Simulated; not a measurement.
**Ionic part of the dielectric constant of GaO, mode by mode**

These are results of an electronic-structure code, DFT PBEsol, scalar-relativistic, plane waves, PAW, not measurements. Cutoff 420 eV, 12×12×12 k-points (Γ-centred), fixed occupations. No spin polarisation. Phonons by linear response, acoustic sum rule imposed.

It takes space group R3m (No. 160, trigonal). Conventional cell: a = 3.060 Å, b = 3.060 Å, c = 20.123 Å, α = 90.00°, β = 90.00°, γ = 120.00°. Around Ga (site symmetry 3m) lie 3 O at 1.91 Å. Around Ga (site symmetry 3m) lie 3 O at 1.91 Å. Around O (site symmetry 3m) lie 3 Ga at 1.91 Å. O (site symmetry 3m) has 3 Ga at 1.91 Å as nearest neighbours.

The cell was built by swapping an element in a database structure (itself possibly hypothetical) and relaxing; it need not be the stable form of this composition. The crystal is built of layers and no dispersion correction was added, so the binding between them is poorly described, and with it their spacing and whatever depends on it.

The primitive cell has V = 54.38 Å³ and ε∞,yy = 5.511. Each polar mode adds Δε = (4.92064×10⁷/V)·S/ν² along y, with S its oscillator strength in e²/amu, ν in cm⁻¹ and V in Å³.

Q: From these modes, find each Δε and ε0,yy.
| ν (cm⁻¹) | S_yy (e²/amu) |
| --- | --- |
| 474.4 | 0.7053 |
| 478.0 | 0.1962 |

A:
```
ν (cm⁻¹)    Δε
   474.4  2.84
   478.0  0.78
```

The sum is 3.613, so ε0,yy = 9.12; the run's tensor has 9.13.

Q: Where do the longitudinal modes lie for a wave vector along y?

A: At 477, 611 cm⁻¹. The Lyddane–Sachs–Teller product Π(ν_LO/ν_TO)² = 1.66 matches ε0/ε∞ = 1.66.

Cost: 1 run of about 19 core-minutes, on Intel Xeon Platinum 8488C (Sapphire Rapids) (shared hosts).

The in-plane dielectric response is more electronic than ionic, and the ionic part comes from two nearly degenerate modes. Their frequencies are so close that the difference between 2.84 and 0.78 reflects oscillator strength, not stiffness. Both are probably Ga–O stretches, in which the light oxygen and the polar bond combine a high frequency with a sizeable dipole. If the layers resemble those of GaSe, the two halves of each layer can vibrate in phase, adding their dipoles, or out of phase, nearly cancelling them. Even weak symmetry-breaking coupling between layers could then mix the two motions and share out the strength, so the summed contribution should be more robust than its division between the modes.

The longitudinal modes fit this picture. The one at 477 cm⁻¹ is trapped between the two transverse frequencies and carries little macroscopic field, while the one at 611 cm⁻¹ takes up most of the combined polar strength. Pairing the modes simply by order would therefore misjudge their individual polarity. None of this fixes the response along the layer normal.
